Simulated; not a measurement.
input.yaml:

```yaml
crystal:
  lattice:
    - [3.9132268338, -1.0e-10, 0.0]
    - [-1.9566134168, 3.3889538489, 0.0]
    - [0.0, 0.0, 6.1595445352]
  atoms:
    - { symbol: Th, position: [0.3333333333, 0.6666666667, 0.2489512911] }
    - { symbol: Th, position: [0.6666666667, 0.3333333333, 0.7510487089] }
    - { symbol: "N", position: [0.0, 0.0, 0.0] }
    - { symbol: "N", position: [0.3333333333, 0.6666666667, 0.6415024127] }
    - { symbol: "N", position: [0.6666666667, 0.3333333333, 0.3584975873] }
basis:
  ecutwfc: 500
  ecutrho_ratio: 4
kpoints:
  mp_grid: { grid: [8, 8, 6] }
hamiltonian:
  xc: r2scan
scf:
  occupations: { method: gaussian, width: 0.05 }
output:
  forces: true
  stress: true
  eigenvalues: true
relax:
  f_tol: 0.02
  max_steps: 40
  cell: { stress_tol: 0.2, fix: [volume] }
```

The start was a prototype's sites filled with these elements; the Crystallography Open Database holds the compound in this structure.

Task: Before reading the output: what should come out?

Result: Energy lowered by 0.1 meV/atom, pressure -0.7 GPa, gap on the mesh zero (metallic) (r²SCAN, scalar-relativistic).

What the program printed, in part:

```
Pseudopotentials: kind: paw
Pseudopotential: Th, paw, valence charge 12, recommended cutoff 500 eV (meta_gga), Th.paw
Pseudopotential: N, paw, valence charge 5, recommended cutoff 500 eV (meta_gga), N.paw
Crystal: 5 atoms, lattice volume = 81.686 Å³
Basis set: ecut = 500 eV, 2045 PW (Γ), exchange–correlation on 120×120×180 points (64 copies of the dense FFT grid, shifted against one another)
Bands: 25, of which v1, the nominal top of the filled ones, is band 20 counted from 1 (19 counted from 0)
Symmetry: 12 space group operations
Space group: P-3m1 (ITA 164), of the structure as read, at distance tolerance 4.3e-5 Å
k-points: 50 of 384
Initial density: superposition of atomic densities (neutral atoms: chi_scale 0, normalization atom), corrected by the library's trained network
Initial wavefunctions: pseudopotential atomic-orbital guess
Functional: x = r2scan, c = r2scan; τ floored in thin density (d = 2e-4 eV/Å³)
```

```
SCF iter   1: F=—  HF=-27651.169696 eV  |F-HF|=—  |Δ(HF+E_count)|=         —  Δρ=1.18e-2  dr2=1.22e-1  dr2_τ=2.33e-1
SCF iter   2: F=—  HF=-27651.335567 eV  |F-HF|=—  |Δ(HF+E_count)|=   1.66e-1  Δρ=7.42e-3  dr2=4.26e-2  dr2_τ=3.13e-3
SCF iter   3: F=—  HF=-27651.331466 eV  |F-HF|=—  |Δ(HF+E_count)|=   4.10e-3  Δρ=3.62e-3  dr2=1.05e-2  dr2_τ=1.37e-3
SCF iter   4: F=—  HF=-27651.330125 eV  |F-HF|=—  |Δ(HF+E_count)|=   1.34e-3  Δρ=9.64e-4  dr2=1.60e-3  dr2_τ=1.39e-4
SCF iter   5: F=—  HF=-27651.330017 eV  |F-HF|=—  |Δ(HF+E_count)|=   1.08e-4  Δρ=3.43e-4  dr2=2.54e-4  dr2_τ=4.14e-6
SCF iter   6: F=—  HF=-27651.330001 eV  |F-HF|=—  |Δ(HF+E_count)|=   1.63e-5  Δρ=8.67e-5  dr2=1.66e-5  dr2_τ=3.23e-7
SCF iter   7: F=—  HF=-27651.330004 eV  |F-HF|=—  |Δ(HF+E_count)|=   2.42e-6  Δρ=3.01e-5  dr2=1.50e-6  dr2_τ=6.28e-8
SCF iter   8: F=—  HF=-27651.330004 eV  |F-HF|=—  |Δ(HF+E_count)|=   9.25e-9  Δρ=1.11e-5  dr2=1.68e-7  dr2_τ=1.10e-8
SCF iter   9: F=-27651.330004 eV  HF=-27651.330004 eV  |F-HF|=1.01e-8  |Δ(HF+E_count)|=   1.23e-8  Δρ=4.56e-6  dr2=2.11e-8  dr2_τ=1.69e-9
SCF 1 converged in 9 iterations: F = -27651.330004 eV  dr2 = 2.11e-8
...
SCF 2 converged in 7 iterations: F = -27651.326496 eV  dr2 = 2.05e-7
SCF 3 converged in 9 iterations: F = -27651.330335 eV  dr2 = 2.15e-10
...
relax step   3: F+E_penalty+E_count = -27651.33033507 eV  Δ(F+E_penalty+E_count) = -3.315e-4 eV  max|allowed force component| = 1.365e-2 eV/Å  Δτ_max = 0.0034 Å  P = -0.656 GPa  Ω = 81.686 Å³  energy of the carried Pulay correction = +2.250e-17 eV  fix = [volume]  reactions: volume -0.656 GPa  (9 SCF iters, accepted)
SCF iter   1: F=—  HF=-27651.330334 eV  |F-HF|=—  |Δ(HF+E_count)|=         —  Δρ=9.13e-7  dr2=2.59e-10  dr2_τ=2.47e-10
SCF iter   2: F=-27651.330335 eV  HF=-27651.330335 eV  |F-HF|=5.46e-11  |Δ(HF+E_count)|=   7.10e-7  Δρ=4.99e-7  dr2=1.35e-10  dr2_τ=2.38e-11
SCF 4 converged in 2 iterations: F = -27651.330335 eV  dr2 = 1.35e-10
```

```
SCF converged after 2 iterations
Free energy (F): -27651.330335 eV
E sigma→0 (E₀):  -27651.327881 eV
Entropy (-TS):   -0.004906 eV (-0.981 meV/atom)
Fermi energy:    12.905382 eV
--- Forces (eV/Å), atoms counted from 1 ---
  atom   1  Th     0.00000000     0.00000000     0.00386260
  atom   2  Th     0.00000000     0.00000000    -0.00386260
  atom   3  N      0.00000000     0.00000000     0.00000000
  atom   4  N      0.00000000     0.00000000    -0.01365025
  atom   5  N      0.00000000     0.00000000     0.01365025
--- Stress (GPa, compression-positive) ---
       -0.609873       0.000000       0.000000
        0.000000      -0.609873       0.000000
        0.000000       0.000000      -0.748870
  P = ⅓ Tr σ = -0.6562 GPa (-6.562 kbar)
--- Band table (eV; the first three rows and the last of 50) ---
  k-point 0: bands = ["-25.3805", "-25.2369", "-5.1044", "-2.8140", "-2.8140", "-2.5424", "-2.5424", "-2.4645", "-0.5638", "-0.3808", "2.1974", "9.9382", "9.9382", "10.2288", "10.2288", "10.4023", "10.5944", "12.3133", "12.3133", "12.8968", "16.0487", "16.5367", "16.5367", "17.7489", "18.0347"]
  k-point 1: bands = ["-25.3713", "-25.2465", "-5.0118", "-2.7993", "-2.7993", "-2.7863", "-2.5578", "-2.5578", "-0.4308", "-0.1491", "2.0769", "9.7873", "9.7873", "10.0776", "10.3706", "10.3706", "10.9684", "12.3524", "12.3524", "12.6923", "16.1106", "16.5927", "16.5927", "17.7737", "17.9094"]
  k-point 2: bands = ["-25.3461", "-25.2724", "-4.7639", "-3.3576", "-2.7619", "-2.7619", "-2.5965", "-2.5965", "-0.3921", "0.5145", "1.7274", "9.6160", "9.6160", "9.8391", "10.5173", "10.5173", "11.3590", "12.2208", "12.4415", "12.4415", "16.3333", "16.7023", "16.7023", "17.4556", "18.0267"]
  k-point 49: bands = ["-25.2253", "-25.2224", "-5.2044", "-5.0901", "-3.7760", "-3.4906", "-2.8517", "-2.8505", "0.9170", "1.9255", "2.2159", "9.4555", "10.1497", "10.7440", "11.0843", "11.5008", "12.2596", "12.3673", "12.9111", "13.1307", "16.4147", "16.8313", "17.2840", "17.3538", "17.8493"]
--- Relaxed structure (3 steps of the walk, 2 accepted, 1 SCFs on fresh bases) ---
  F+E_penalty+E_count = -27651.33033459 eV   max|allowed force component| = 1.365e-2 eV/Å   (the final SCF, on the basis selected at the relaxed cell)
  cell:  # Å, volume = 81.6863 Å³
    - [3.91378, 0.00000, 0.00000]
    - [-1.95689, 3.38943, 0.00000]
    - [0.00000, 0.00000, 6.15782]
  atoms:
    - { symbol: Th, position: [0.33333, 0.66667, 0.24950] }
    - { symbol: Th, position: [0.66667, 0.33333, 0.75050] }
    - { symbol: N, position: [0.00000, 0.00000, 0.00000] }
    - { symbol: N, position: [0.33333, 0.66667, 0.64163] }
    - { symbol: N, position: [0.66667, 0.33333, 0.35837] }
```

It took of the order of 2.1 core-minutes on a shared host.

No spin–orbit coupling, a notable omission for heavy elements. The cell is a metal with an odd number of electrons, and spin polarisation wasn't tried.
